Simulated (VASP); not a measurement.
# Si2Ni in VASP: work function with PBE

Aim: the work function of Si2Ni with PBE.

Everything below comes from runs of VASP 6.6.1. Logs are shortened: lines on timing, memory, paths and dates and some standing lists are left out, and cuts for length are marked.

### Step 1. The slab as given

The cell holds a slab with vacuum, 3 atoms: a = 3.867 Å, b = 3.867 Å, c = 24.359 Å, α = 90.00°, β = 90.00°, γ = 120.00°.

The cell was built by a generator and needn't be a form met in nature.

### Step 2. Work function, PBE

INCAR reads:

```
  ALGO = Fast
  DIPOL = 0.5 0.5 0.500
  EDIFF = 1E-6
  ENCUT = 520
  GGA = PE
  IDIPOL = 3
  ISIF = 2
  ISMEAR = 1
  KPAR = 2
  LASPH = T
  LCHARG = T
  LDIPOL = T
  LREAL = F
  LVACPOTAV = T
  LVHAR = T
  LWAVE = F
  NELM = 150
  PREC = Accurate
  SIGMA = 0.1
```

KPOINTS reads:

```
k-points
0
Gamma
  10 10 1
```

POSCAR reads:

```
Si2Ni                                   
1.0
    3.8668983000      0.0000000000      0.0000000000
   -1.9334491000      3.3488322000      0.0000000000
    0.0000000000      0.0000000000     24.3587415900
  Si              Ni            
     2     1
Direct
     0.0000000000000000    0.0000000000000000    0.4766971376597166
     0.3333330000000032    0.6666669999999968    0.5233028623402834
     0.6666669999999968    0.3333330000000032    0.4999979299999993
```

Potentials or basis: VASP PAW PBE potentials, release 64 (Si, Ni).

Started as:

```bash
$ cat potpaw_PBE.64/Si/POTCAR potpaw_PBE.64/Ni/POTCAR > POTCAR
$ mpirun -np 2 vasp_std > vasp.out
```

OUTCAR:

```text
EDIFF = 1E-6
   ENCUT = 520
   GGA = PE
   ISIF = 2
   ISMEAR = 1
   LASPH = T
   LREAL = F
   NELM = 150
   PREC = Accurate

 ion  position               nearest neighbor table
   1  0.000  0.000  0.477-   3 2.30   3 2.30   3 2.30   2 2.50   2 2.50   2 2.50
   2  0.333  0.667  0.523-   3 2.30   3 2.30   3 2.30   1 2.50   1 2.50   1 2.50
   3  0.667  0.333  0.500-   1 2.30   1 2.30   1 2.30   2 2.30   2 2.30   2 2.30

  LATTYP: Found a hexagonal cell.
 ALAT       =     3.8668983000
 C/A-ratio  =     6.2992971887

  Lattice vectors:

 A1 = (   3.8668983000,   0.0000000000,   0.0000000000)
 A2 = (  -1.9334491000,   3.3488322000,   0.0000000000)
 A3 = (   0.0000000000,   0.0000000000,  24.3587415900)

Analysis of symmetry for initial positions (statically):
=====================================================================
 Subroutine PRICEL returns:
 Original cell was already a primitive cell.

 Routine SETGRP: Setting up the symmetry group for a
 hexagonal supercell.

 Subroutine GETGRP returns: Found 12 space group operations
 (whereof  6 operations were pure point group operations)
 out of a pool of 24 trial point group operations.

The static configuration has the point symmetry C_3v.
 The point group associated with its full space group is D_3d.

Analysis of symmetry for dynamics (positions and initial velocities):
=====================================================================
 Subroutine PRICEL returns:
 Original cell was already a primitive cell.

 Routine SETGRP: Setting up the symmetry group for a
 hexagonal supercell.

 Subroutine GETGRP returns: Found 12 space group operations
 (whereof  6 operations were pure point group operations)
 out of a pool of 24 trial point group operations.

The dynamic configuration has the point symmetry C_3v.
 The point group associated with its full space group is D_3d.

 Subroutine INISYM returns: Found 12 space group operations
 (whereof  6 operations are pure point group operations),
 and found     1 'primitive' translations

----------------------------------------------------------------------------------------

                                     Primitive cell

  volume of cell :     315.4358

  direct lattice vectors                    reciprocal lattice vectors
     3.866898300  0.000000000  0.000000000     0.258605198  0.149305775  0.000000000
    -1.933449100  3.348832200  0.000000000     0.000000000  0.298611558  0.000000000
     0.000000000  0.000000000 24.358741590     0.000000000  0.000000000  0.041053024

  length of vectors
[... 91 lines left out ...]
   IMIX   =      4    mixing-type and parameters
     AMIX     =   0.40;   BMIX     =  1.00
     AMIX_MAG =   1.60;   BMIX_MAG =  1.00
  volume/ion in A,a.u.               =     105.15       709.56
  Fermi-wavevector in a.u.,A,eV,Ry     =   0.630273  1.191043  5.404833  0.397244
  Thomas-Fermi vector in A             =   1.692849
   LORBIT       =      0    0 simple, 1 ext, 2 COOP (PROOUT), +10 PAW based schemes
   GGA     = PE    functional components
   LHFCALC =     F    Hartree Fock is set to
   AEXX    =    0.0000 exact exchange contribution
   IVDW    =     0    specifies the selected vdW correction
   LEPSILON=     F    determine dielectric tensor
   LRPA    =     F    only Hartree local field effects (RPA)
 non-spin polarized calculation
 RMM-DIIS sequential band-by-band and
 Methfessel and Paxton  Order N= 1 SIGMA  =   0.10
  energy-cutoff  :      520.00
  volume of cell :      315.44
 maximum number of plane-waves:      8541
 NGX is ok and might be reduce to    30
   NGX = 15   NGY = 15   NGZ = 91

 number of electron      18.0000006 magnetization

 dipolmoment           0.000000      0.000000      0.000194 electrons x Angstroem

 Free energy of the ion-electron system (eV)
  ---------------------------------------------------
  ext. energy  EPLUGINS =         0.00000000
  ---------------------------------------------------
  free energy    TOTEN  =       -15.66579476 eV

  energy without entropy =      -15.66002201  energy(sigma->0) =      -15.66387051

 E-fermi :  -2.6415     XC(G=0):  -2.1554

 val. band max:       -2.6536231128   @ k =   0.4000   0.2000   0.0000
 cond. band min:      -2.6354538980   @ k =   0.4000   0.1000   0.0000
 fundamental gap:      0.0181692149
 Fermi energy:        -2.6414931096

 k-point     1 :       0.0000    0.0000    0.0000
  band No.  band energies     occupation
      1     -14.4838      2.00000
      2      -7.4894      2.00000
      3      -7.2077      2.00000
      4      -7.2077      2.00000
      5      -5.0315      2.00000
      6      -4.9255      2.00000
      7      -4.9255      2.00000
      8      -1.4768     -0.00000
      9      -1.3867     -0.00000
     10      -1.3867     -0.00000
     11      -0.8460     -0.00000
     12      -0.5794      0.00000
     13      -0.5794      0.00000
[... 194 lines left out ...]
  band No.  band energies     occupation
      1     -11.4512      2.00000
      2     -10.6946      2.00000
      3      -8.3455      2.00000
      4      -6.0799      2.00000
      5      -5.8790      2.00000
      6      -5.3436      2.00000
      7      -5.2243      2.00000
      8      -4.5602      2.00000
      9      -2.8185      2.03124
     10      -2.3628     -0.00059
     11      -1.2177     -0.00000
     12       2.2543      0.00000
     13       2.8573      0.00000

------------------------ aborting loop because EDIFF is reached ----------------------------------------

  FORCE on cell =-STRESS in cart. coord.  units (eV):
  Direction    XX          YY          ZZ          XY          YZ          ZX
  --------------------------------------------------------------------------------------
  -------------------------------------------------------------------------------------
  Total       -0.4548264     -0.4548264      0.0004633     -0.0000000      0.0000000     -0.0000000
  in kB       -2.3101769     -2.3101769      0.0023531     -0.0000000      0.0000000     -0.0000000
  external PRESSURE =      -1.5393336 kB  Pullay stress =       0.0000000 kB

 VOLUME and BASIS-vectors are now :
 -----------------------------------------------------------------------------
  energy-cutoff  :      520.00
  volume of cell :      315.44
      direct lattice vectors                 reciprocal lattice vectors
     3.866898300  0.000000000  0.000000000     0.258605198  0.149305775  0.000000000
    -1.933449100  3.348832200  0.000000000     0.000000000  0.298611558  0.000000000
     0.000000000  0.000000000 24.358741590     0.000000000  0.000000000  0.041053024

 POSITION                                       TOTAL-FORCE (eV/Angst)
 -----------------------------------------------------------------------------------
      0.00000      0.00000     11.61174         0.000000      0.000000     -0.001022
     -0.00000      2.23256     12.74700         0.000000     -0.000000      0.001022
      1.93345      1.11628     12.17932        -0.000000      0.000000      0.000000
 -----------------------------------------------------------------------------------
    total drift:                               -0.000279      0.000161      0.022676

  FREE ENERGIE OF THE ION-ELECTRON SYSTEM (eV)
  ---------------------------------------------------
  free  energy   TOTEN  =       -15.6657947559 eV

  energy  without entropy=      -15.6600220115  energy(sigma->0) =      -15.66387051

 vacuum level on the upper side and lower side of the slab         1.815         1.813
```

Wall time 2.4 min (2 MPI ranks of Intel Xeon Platinum 8259CL at 2.50GHz (Skylake/Cascade Lake), shared host); peak memory 0.41 GiB.

Results:

| Item | Value |
| --- | --- |
| Free energy | -15.6658 eV |
| Band gap on the k mesh | none (metal or under the smearing width) |
| Work function of the upper face | 4.46 eV |
| Work function of the lower face | 4.45 eV |
